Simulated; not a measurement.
**Structure relaxation of Sn3As2**

Computed with DFT PBE, scalar-relativistic, plane waves, PAW. Cutoff 420 eV, Γ-centred k mesh, Gaussian smearing, no spin polarisation in the final step.

Sn3As2 was placed on the sites of a reported Mg3P2 cell (Pn-3m, No. 224), with As in place of P, Sn in place of Mg, at a guessed volume.

```
CELL_PARAMETERS angstrom
6.48316 0.00000 0.00000
0.00000 6.48316 0.00000
0.00000 0.00000 6.48316
ATOMIC_POSITIONS crystal
Sn 0.00000 0.50000 0.50000
Sn 0.00000 0.50000 0.00000
Sn 0.50000 0.00000 0.50000
Sn 0.00000 0.00000 0.50000
Sn 0.50000 0.00000 0.00000
Sn 0.50000 0.50000 0.00000
As 0.25000 0.25000 0.25000
As 0.25000 0.75000 0.75000
As 0.75000 0.75000 0.25000
As 0.75000 0.25000 0.75000
```

Cell and atoms relax at zero pressure; the relaxation can't lower the symmetry of the start. After a coarse first stage the cell is made exact in the group found at 0.06 Å.

Formation energies are uncorrected and refer to the elements' standard structures at the same level.

Q: What does it relax into?

A: It keeps Pn-3m (No. 224). Conventional cell: a = 6.806 Å. Sn is coordinated by 4 As at 2.95 Å and 4 Sn at 3.40 Å; As is coordinated by 6 Sn at 2.95 Å.

Space group Pn-3m:1 (No. 224). a = 6.806 Å, b = 6.806 Å, c = 6.806 Å, α = 90.00°, β = 90.00°, γ = 90.00°
| atom | site | symmetry | x | y | z |
| --- | --- | --- | --- | --- | --- |
| Sn | 6d | -42.m | 0.0000 | 0.5000 | 0.5000 |
| As | 4b | .-3m | 0.2500 | 0.2500 | 0.2500 |

Q: What are its volume, energy, density and gap?

A: The volume per atom is 31.53 Å³. The density is 5.33 g/cm³, the energy over the elements is 0.15 eV/atom and the gap on the 6×6×6 mesh is 0 eV (a metal).

The final run used a 6×6×6 mesh on its 10-atom cell and 0.10 eV smearing. For metals, differences of a few meV/atom aren't resolved. A structure relaxed within its symmetry needn't be a true minimum.

Cost: 3 runs of about 3.1 core-minutes in all, on Arm Neoverse V2 (shared hosts).